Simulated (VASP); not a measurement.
# Ir (Im-3m) in VASP: density of states with PBE

Aim: the density of states of Ir with PBE.

Program: VASP 6.6.1. These are calculated values, not measurements. Logs are shortened: lines on timing, memory, paths and dates and some standing lists are left out, and cuts for length are marked.

### Step 1. The structure

It takes space group Im-3m (No. 229, cubic). The conventional cell has a = 3.111 Å, b = 3.111 Å, c = 3.111 Å, α = 90.00°, β = 90.00°, γ = 90.00°. Ir (site symmetry m-3m) is surrounded by 8 Ir at 2.69 Å.

This isn't the form of Ir at room conditions, which is fcc.

### Step 2. Density of states, PBE

Contents of POSCAR:

```
Ir
1.0
   -1.5555274233      1.5555274233      1.5555274233
    1.5555274233     -1.5555274233      1.5555274233
    1.5555274233      1.5555274233     -1.5555274233
Ir
1
Direct
    0.0000000000      0.0000000000      0.0000000000
```

Contents of INCAR.step1:

```
PREC = Accurate
ENCUT = 520
EDIFF = 1E-6
ISMEAR = -1
SIGMA = 0.08
LREAL = False
LASPH = True
NELM = 100
ALGO = Normal
ISIF = 2
LWAVE = False
LCHARG = True
LMAXMIX = 4
GGA = PE
NBANDS = 10
```

Contents of KPOINTS.step1:

```
regular mesh
0
Gamma
  19 19 19
```

Contents of INCAR.step2:

```
PREC = Accurate
ENCUT = 520
EDIFF = 1E-6
ISMEAR = -5
SIGMA = 0.08
LREAL = False
LASPH = True
NELM = 100
ALGO = Normal
ISIF = 2
LWAVE = False
LCHARG = False
LMAXMIX = 4
GGA = PE
LORBIT = 10
NEDOS = 1001
ICHARG = 11
```

Contents of KPOINTS.step2:

```
regular mesh
0
Gamma
  29 29 29
```

Potentials or basis: VASP PAW PBE potentials, release 64 (Ir).

Started as:

```console
> cat potpaw_PBE.64/Ir/POTCAR > POTCAR
> cp INCAR.step1 INCAR
> cp KPOINTS.step1 KPOINTS
> mpirun -np 1 vasp_std > vasp.out
> cp INCAR.step2 INCAR
> cp KPOINTS.step2 KPOINTS
> mpirun -np 1 vasp_std > vasp.out
```

OUTCAR:

```text
PREC = Accurate
   ENCUT = 520
   EDIFF = 1E-6
   ISMEAR = -5
   LREAL = False
   LASPH = True
   NELM = 100
   ISIF = 2
   GGA = PE
   LORBIT = 10
   ICHARG = 11

 ion  position               nearest neighbor table
   1  0.000  0.000  0.000-

  LATTYP: Found a body centered cubic cell.
 ALAT       =     3.1110548466

  Lattice vectors:

 A1 = (  -1.5555274233,   1.5555274233,   1.5555274233)
 A2 = (   1.5555274233,  -1.5555274233,   1.5555274233)
 A3 = (   1.5555274233,   1.5555274233,  -1.5555274233)

Analysis of symmetry for initial positions (statically):
=====================================================================
 Subroutine PRICEL returns:
 Original cell was already a primitive cell.

 Routine SETGRP: Setting up the symmetry group for a
 body centered cubic supercell.

 Subroutine GETGRP returns: Found 48 space group operations
 (whereof 48 operations were pure point group operations)
 out of a pool of 48 trial point group operations.

The static configuration has the point symmetry O_h .

Analysis of symmetry for dynamics (positions and initial velocities):
=====================================================================
 Subroutine PRICEL returns:
 Original cell was already a primitive cell.

 Routine SETGRP: Setting up the symmetry group for a
 body centered cubic supercell.

 Subroutine GETGRP returns: Found 48 space group operations
 (whereof 48 operations were pure point group operations)
 out of a pool of 48 trial point group operations.

The dynamic configuration has the point symmetry O_h .

 Subroutine INISYM returns: Found 48 space group operations
 (whereof 48 operations are pure point group operations),
 and found     1 'primitive' translations

----------------------------------------------------------------------------------------

                                     Primitive cell

  volume of cell :      15.0554

  direct lattice vectors                    reciprocal lattice vectors
    -1.555527423  1.555527423  1.555527423     0.000000000  0.321434385  0.321434385
     1.555527423 -1.555527423  1.555527423     0.321434385  0.000000000  0.321434385
     1.555527423  1.555527423 -1.555527423     0.321434385  0.321434385  0.000000000

  length of vectors
     2.694252530  2.694252530  2.694252530     0.454576866  0.454576866  0.454576866

  position of ions in fractional coordinates (direct lattice)
     0.000000000  0.000000000  0.000000000

  ion indices of the primitive-cell ions
   primitive index   ion index
                 1           1

----------------------------------------------------------------------------------------

 KPOINTS: regular mesh

Automatic generation of k-mesh.
 Grid dimensions read from file:
 generate k-points for:   29   29   29

 Generating k-lattice:

  Cartesian coordinates                     Fractional coordinates (reciprocal lattice)
     0.000000000  0.011083944  0.011083944     0.034482759  0.000000000  0.000000000
     0.011083944  0.000000000  0.011083944     0.000000000  0.034482759  0.000000000
     0.011083944  0.011083944  0.000000000     0.000000000  0.000000000  0.034482759

  Length of vectors
     0.015675064  0.015675064  0.015675064

  Shift w.r.t. Gamma in fractional coordinates (k-lattice)
     0.000000000  0.000000000  0.000000000

 TETIRR: Found  29434 inequivalent tetrahedra from   146334

 Subroutine IBZKPT returns following result:
 ===========================================

 Found    680 irreducible k-points:

 Following reciprocal coordinates:
            Coordinates               Weight
  0.000000  0.000000  0.000000      1.000000
  0.034483  0.000000  0.000000     12.000000
  0.068966  0.000000  0.000000     12.000000
  0.103448  0.000000  0.000000     12.000000
  0.137931  0.000000  0.000000     12.000000
  0.172414  0.000000  0.000000     12.000000
[... 16 lines left out ...]
  0.275862  0.034483  0.000000     48.000000
  0.310345  0.034483  0.000000     48.000000
 [... further k-points ...]
   k-points           NKPTS =    680   k-points in BZ     NKDIM =    680   number of bands    NBANDS=      8
   number of dos      NEDOS =   1001   number of ions     NIONS =      1
   total plane-waves  NPLWV =   8000
   dimension x,y,z NGX =    20 NGY =   20 NGZ =   20
   dimension x,y,z NGXF=    40 NGYF=   40 NGZF=   40
   ions per type =               1
   NGX,Y,Z   is equivalent  to a cutoff of  12.34, 12.34, 12.34 a.u.
   NGXF,Y,Z  is equivalent  to a cutoff of  24.68, 24.68, 24.68 a.u.
 SYSTEM =  unknown system
   PREC   = accura    normal or accurate (medium, high low for compatibility)
   ISTART =      0    job   : 0-new  1-cont  2-samecut
   ICHARG =     11    charge: 1-file 2-atom 10-const
   ISPIN  =      1    spin polarized calculation?
   LNONCOLLINEAR =      F non collinear calculations
   LSORBIT =      F    spin-orbit coupling
   LASPH  =      T    aspherical Exc in radial PAW
   ENCUT  =  520.0 eV  38.22 Ry    6.18 a.u.   5.01  5.01  5.01*2*pi/ulx,y,z
   NELM   =    100;   NELMIN=  2; NELMDL=  0     # of ELM steps
   EDIFF  = 0.1E-05   stopping-criterion for ELM
   LREAL  =      F    real-space projection
   EDIFFG = 0.1E-04   stopping-criterion for IOM
   NSW    =      0    number of steps for IOM
   IBRION =     -1    ionic relax: 0-MD 1-quasi-New 2-CG
   NFREE  =      0    steps in history (QN), initial steepest desc. (CG)
   ISIF   =      2    stress and relaxation
   ISYM   =      2    0-nonsym 1-usesym 2-fastsym
   POTIM  = 0.5000    time-step for ionic-motion
   TEBEG  =    0.0;   TEEND  =   0.0 temperature during run
   PSTRESS=    0.0 pullay stress
   NELECT =       9.0000    total number of electrons
   NUPDOWN=      -1.0000    fix difference up-down
   EMIN   =  10.00;   EMAX   =-10.00  energy-range for DOS
   EFERMI =   0.00;   METHOD = LEGACY
   ISMEAR =    -5;   SIGMA  =   0.08  broadening in eV -4-tet -1-fermi 0-gaus
   EFERMI_NEDOS =   21; number of points for ismear=-14 and -15
   IALGO  =     38    algorithm
   IMIX   =      4    mixing-type and parameters
     AMIX     =   0.40;   BMIX     =  1.00
     AMIX_MAG =   1.60;   BMIX_MAG =  1.00
  volume/ion in A,a.u.               =      15.06       101.60
  Fermi-wavevector in a.u.,A,eV,Ry     =   1.379086  2.606095 25.876622  1.901878
  Thomas-Fermi vector in A             =   2.504088
   LORBIT       =     10    0 simple, 1 ext, 2 COOP (PROOUT), +10 PAW based schemes
   GGA     = PE    functional components
   LHFCALC =     F    Hartree Fock is set to
   AEXX    =    0.0000 exact exchange contribution
   IVDW    =     0    specifies the selected vdW correction
   LEPSILON=     F    determine dielectric tensor
   LRPA    =     F    only Hartree local field effects (RPA)
 non-spin polarized calculation
 Fermi weights with tetrahedron method with Bloechl corrections
  energy-cutoff  :      520.00
  volume of cell :       15.06
 maximum number of plane-waves:       420

 number of electron       9.0000002 magnetization

 Free energy of the ion-electron system (eV)
  ---------------------------------------------------
  ext. energy  EPLUGINS =         0.00000000
  ---------------------------------------------------
  free energy    TOTEN  =        -8.21052582 eV

  energy without entropy =       -8.21052582  energy(sigma->0) =       -8.21052582

 E-fermi :   9.1363     XC(G=0): -13.6015

 val. band max:        9.1889838657   @ k =  -0.4138  -0.4138   0.2069
 cond. band min:       9.0710539891   @ k =   0.4483   0.0000   0.0000
 fundamental gap:     -0.1179298766
 Fermi energy:         9.1362781751

 k-point     1 :       0.0000    0.0000    0.0000
  band No.  band energies     occupation
      1      -1.0917      2.00000
      2       5.7396      2.00000
      3       5.7396      2.00000
      4       5.7396      2.00000
      5       8.6344      2.00000
      6       8.6344      2.00000
      7      26.0702      0.00000
      8      26.0702      0.00000

 k-point     2 :       0.0345    0.0000    0.0000
  band No.  band energies     occupation
      1      -1.0389      2.00000
      2       5.7155      2.00000
      3       5.7386      2.00000
      4       5.7855      2.00000
      5       8.6004      2.00000
      6       8.6360      2.00000
      7      26.1042      0.00000
      8      26.1512      0.00000

 k-point     3 :       0.0690    0.0000    0.0000
  band No.  band energies     occupation
      1      -0.8821      2.00000
      2       5.6450      2.00000
      3       5.7338      2.00000
      4       5.9223      2.00000
      5       8.5071      2.00000
      6       8.6409      2.00000
      7      26.1863      0.00000
      8      26.3339      0.00000

 k-point     4 :       0.1034    0.0000    0.0000
  band No.  band energies     occupation
      1      -0.6270      2.00000
      2       5.5334      2.00000
      3       5.7199      2.00000
      4       6.1480      2.00000
      5       8.3790      2.00000
      6       8.6505      2.00000
      7      26.2840      0.00000
      8      26.5518      0.00000

 k-point     5 :       0.1379    0.0000    0.0000
  band No.  band energies     occupation
      1      -0.2839      2.00000
      2       5.3883      2.00000
      3       5.6917      2.00000
      4       6.4589      2.00000
      5       8.2496      2.00000
      6       8.6662      2.00000
      7      26.3238      0.00000
      8      26.6786      0.00000

 k-point     6 :       0.1724    0.0000    0.0000
  band No.  band energies     occupation
      1       0.1302      2.00000
      2       5.2192      2.00000
      3       5.6509      2.00000
      4       6.8492      2.00000
      5       8.1514      2.00000
      6       8.6895      2.00000
      7      26.2112      0.00000
      8      26.5001      0.00000

 k-point     7 :       0.2069    0.0000    0.0000
  band No.  band energies     occupation
      1       0.5887      2.00000
      2       5.0359      2.00000
      3       5.6161      2.00000
      4       7.3112      2.00000
      5       8.1061      2.00000
      6       8.7217      2.00000
      7      25.8589      0.00000
      8      25.8827      0.00000
[... 133 lines left out ...]
 k-point    20 :       0.1724    0.0345    0.0000
  band No.  band energies     occupation
      1       0.3917      2.00000
      2       5.1334      2.00000
      3       5.5892      2.00000
      4       7.1269      2.00000
      5       8.0923      2.00000
      6       8.7262      2.00000
      7      26.1136      0.00000
      8      26.2482      0.00000

 k-point    21 :       0.2069    0.0345    0.0000
  band No.  band energies     occupation
      1       0.8580      2.00000
      2       4.9470      2.00000
      3       5.5686      2.00000
      4       7.6235      2.00000
      5       8.0762      2.00000
      6       8.7662      2.00000
      7      25.3622      0.00000
      8      25.6889      0.00000

 k-point    22 :       0.2414    0.0345    0.0000
  band No.  band energies     occupation
      1       1.3029      2.00000
      2       4.7610      2.00000
      3       5.6229      2.00000
      4       8.0945      2.00000
      5       8.1972      2.00000
      6       8.8137      2.00338
      7      24.1741      0.00000
      8      25.1061      0.00000

 k-point    23 :       0.2759    0.0345    0.0000
  band No.  band energies     occupation
      1       1.6687      2.00000
      2       4.5838      2.00000
      3       5.8162      2.00000
      4       8.1921      2.00000
      5       8.7739      2.00000
      6       8.8686      1.97525
      7      22.8319      0.00000
      8      24.4697      0.00000

 k-point    24 :       0.3103    0.0345    0.0000
  band No.  band energies     occupation
      1       1.9123      2.00000
      2       4.4225      2.00000
      3       6.1902      2.00000
      4       8.3056      2.00000
      5       8.9242      2.01822
      6       9.3851      0.02169
      7      21.4444      0.00000
      8      23.8517      0.00000

 [... further k-points ...]

------------------------ aborting loop because EDIFF is reached ----------------------------------------

  FORCE on cell =-STRESS in cart. coord.  units (eV):
  Direction    XX          YY          ZZ          XY          YZ          ZX
  --------------------------------------------------------------------------------------
  -------------------------------------------------------------------------------------
  Total        0.0308509      0.0308509      0.0308509     -0.0000000     -0.0000000     -0.0000000
  in kB        3.2831060      3.2831060      3.2831060     -0.0000000     -0.0000000     -0.0000000
  external PRESSURE =       3.2831060 kB  Pullay stress =       0.0000000 kB

 VOLUME and BASIS-vectors are now :
 -----------------------------------------------------------------------------
  energy-cutoff  :      520.00
  volume of cell :       15.06
      direct lattice vectors                 reciprocal lattice vectors
    -1.555527423  1.555527423  1.555527423     0.000000000  0.321434385  0.321434385
     1.555527423 -1.555527423  1.555527423     0.321434385  0.000000000  0.321434385
     1.555527423  1.555527423 -1.555527423     0.321434385  0.321434385  0.000000000

 POSITION                                       TOTAL-FORCE (eV/Angst)
 -----------------------------------------------------------------------------------
      0.00000      0.00000      0.00000        -0.000000     -0.000000      0.000000
 -----------------------------------------------------------------------------------
    total drift:                                0.000000     -0.000000      0.000000

  FREE ENERGIE OF THE ION-ELECTRON SYSTEM (eV)
  ---------------------------------------------------
  free  energy   TOTEN  =        -8.2105258228 eV

  energy  without entropy=       -8.2105258228  energy(sigma->0) =       -8.21052582

 total charge

# of ion       s       p       d       tot
------------------------------------------
    1        0.631   0.616   6.975   8.222
```

Run time: 62 s. Hardware: 1 thread of Intel Xeon Platinum 8259CL at 2.50GHz (Skylake/Cascade Lake), shared host; peak memory 0.24 GiB.

Results:

```yaml
Valence_electrons_inside_the_program's_atomic_spheres: Ir 8.22
```

States per cell in windows of 1 eV (zero at the Fermi level; states under -8 eV left out):
| from (eV) | total | Ir1_d | Ir1_p | Ir1_s |
| --- | --- | --- | --- | --- |
| -8.0 | 0.25 | 0.06 | 0.03 | 0.12 |
| -7.0 | 0.87 | 0.49 | 0.06 | 0.21 |
| -6.0 | 1.03 | 0.76 | 0.07 | 0.08 |
| -5.0 | 1.63 | 1.39 | 0.10 | 0.01 |
| -4.0 | 1.48 | 1.14 | 0.17 | 0.04 |
| -3.0 | 0.56 | 0.41 | 0.08 | 0.01 |
| -2.0 | 1.11 | 0.95 | 0.06 | 0.02 |
| -1.0 | 1.93 | 1.79 | 0.04 | 0.01 |
| 0.0 | 1.25 | 1.11 | 0.06 | 0.04 |
| 1.0 | 0.56 | 0.47 | 0.04 | 0.02 |
| 2.0 | 0.28 | 0.18 | 0.05 | 0.02 |
| 3.0 | 0.25 | 0.14 | 0.06 | 0.02 |
| 4.0 | 0.24 | 0.12 | 0.07 | 0.03 |
| 5.0 | 0.28 | 0.10 | 0.06 | 0.08 |
| 6.0 | 0.18 | 0.05 | 0.04 | 0.06 |
| 7.0 | 0.47 | 0.14 | 0.11 | 0.16 |

Caveat: tetrahedron occupations give inexact forces and stress in metals. Spin-orbit coupling is left out, which matters for the levels of Ir.
